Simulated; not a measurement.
Theory: DFT PBE, scalar-relativistic, plane waves, PAW. All cells share a 420 eV cutoff and Γ-centred k meshes spaced at most about 0.3 Å⁻¹ (2π included). No spin polarisation in the final relaxations.

These are static total energies at zero pressure.

Two forms of BeH2 were relaxed alike.

1.

```xyz
12
Lattice="-2.4861 2.4861 4.7662 2.4861 -2.4861 4.7662 2.4861 2.4861 -4.7662" Properties=species:S:1:pos:R:3 pbc="T T T"
Be    1.7887   -1.2430    5.9578
Be   -1.2430    1.7887    3.5747
Be    3.7291    0.6973   -1.1916
Be    0.6973    3.7291    1.1916
H     3.4958    1.0098    2.3831
H     1.0098   -1.0098    4.7662
H     0.0000    0.0000    1.1672
H     0.0000    2.4861    1.2159
H     0.0000    0.0000    8.3653
H     0.0000    2.4861    3.5503
H    -1.0098    1.0098    4.7662
H     1.4763   -1.0098    2.3831
```

2.

```xyz
12
Lattice="3.2385 -3.1449 0.0000 3.2385 3.1449 0.0000 -3.2341 0.0000 4.7258" Properties=species:S:1:pos:R:3 pbc="T T T"
Be    2.1746   -0.3574    3.5222
Be    1.0682   -0.3574    1.2036
Be    5.0504    0.3251    1.1892
Be   -1.8075    0.3251    3.5366
H     1.6214    0.2501    2.3629
H     1.3150   -0.2621    4.6882
H     3.2715    0.5906    3.5829
H    -0.8008    1.3885    3.3979
H    -0.0287    0.5906    1.1429
H     4.0436    1.3885    1.3278
H     1.9278   -0.2621    0.0376
H     1.6214    2.6257    2.3629
```

Question: Which form is favoured at zero pressure, and by what margin per atom?

Answer: Cell 2 is lower, by 26 meV/atom. Cell 1 has space group I4_122 (No. 98), 9.8 Å³/atom and a gap of 4.76 eV on its mesh; cell 2 has space group C2 (No. 5), 8.0 Å³/atom and a gap of 4.34 eV. Counting H atoms around Be (those within 1.25 times the shortest such distance or 1.15 times the sum of covalent radii), cell 1 and cell 2 both have Be 4. The denser one is the lower, and pressure would at first widen the difference. Both come from invented guesses. The part of the Crystallography Open Database at hand lists BeH2 in space group No. 72, which no cell shown has.

Kohn–Sham gaps at this level usually fall short of measured ones. With hydrogen, zero-point motion can shift such differences by 10 meV/atom or more. Cells relaxed within their symmetry can be saddle points. The C2 cell of BeH2 came from shaking the I4_122 one.

Time and hardware: of two of the runs behind this (PBE cell relaxation; inputs of 12 atoms), the shorter took 3.1 s of wall time and the longer 12 s, on 4 threads of Arm Neoverse V2. Launch command: `dft run input.yaml --threads 4 --pin off --max-ram 8192MiB --backend cpu --events-out ev --progress --plain --runs-dir out`. The hosts were shared, and the program was a development build.
